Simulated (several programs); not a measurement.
Many methods on one cell: BaClBr (Janus 2H monolayer)

A free-standing Janus 2H monolayer of BaClBr, relaxed with r2SCAN in the unnamed code, was computed with several methods. In-plane lattice: a = 4.570 Å, b = 4.570 Å, γ = 120.0°; thickness between the outer nuclei 3.53 Å. Ba has 3 Cl at 3.11 Å and 3 Br at 3.24 Å; Cl has 3 Ba at 3.11 Å; Br has 3 Ba at 3.24 Å. The structure was generated, not taken from experiment, and needn't be the ground state; spin polarisation is off.

```xyz
3
Lattice="4.5703 0.0000 0.0000 -2.2851 3.9580 0.0000 0.0000 0.0000 31.9325" Properties=species:S:1:pos:R:3 pbc="T T F"
Ba    0.0000    2.6387    9.0810
Cl    2.2851    1.3193   10.7221
Br    2.2851    1.3193    7.1969
```
The sheet repeats along a and b alone.

Gaps and times are for a single point on this cell. Times are rough, from shared hosts (Arm Neoverse V1; Arm Neoverse V2), and each method has its own mesh and cell size. PM6 (MOPAC), PM7 (MOPAC), GFN1-xTB (tblite), GFN2-xTB (tblite) treat a cluster of cells at its zone centre, which samples few k points: where these miss a band edge, the gap comes out too large for that reason alone. Gaps from k meshes are read at a limited set of points (mesh, symmetry points, PBE's band edges), so each method's own least gap may be somewhat smaller. xTB and the PM methods were fitted mostly to molecules, and can miss a solid's gap by electronvolts. Minimal bases can be far off for gaps. Times of the plane-wave rungs are withheld (a dash), since they come from other jobs, hosts and meshes; the meshes of hybrids and Hartree-Fock don't converge their gaps to the digits shown. d marks a direct gap, i an indirect one (no mark: not told apart), a dash a value that wasn't computed or didn't pass its checks.

```csv
method,kind,gap (eV),atoms computed,processor time
PM7 (MOPAC),semi-empirical,6.96,cluster,–
GFN2-xTB (tblite),tight binding,3.30,cluster,–
GFN1-xTB (tblite),tight binding,3.17,cluster,–
PM6 (MOPAC),semi-empirical,3.35,cluster,–
"light PBE (260 eV, its own mesh)",light plane-wave,4.47 i,3,3.9 s
LDA,semilocal,4.21 i,3,–
PBE,semilocal,4.47 i,3,–
PBE/single zeta (GPAW),small basis,4.16 i,3,–
r2SCAN,semilocal,4.84 i,3,–
PBE+SOC,semilocal,4.39 i,3,–
HSE06,hybrid,5.62 i,3,–
PBE0,hybrid,6.36 i,3,–
r2SCAN0,hybrid,6.56 i,3,–
LC-ωPBE,hybrid,10.79 i,3,–
```

Against HSE06 (5.62 eV) the nearest gap at the points sampled is that of PBE0 (+0.75 eV) and the farthest that of LC-ωPBE (+5.18 eV). HSE06 is only a yardstick of convenience: for gaps this wide it usually falls short of measured ones, so a larger value can be the better one.

Runs without a result: GLLB-SC (GPAW) (single point, out of time).

Only the rows marked +SOC include spin-orbit coupling.
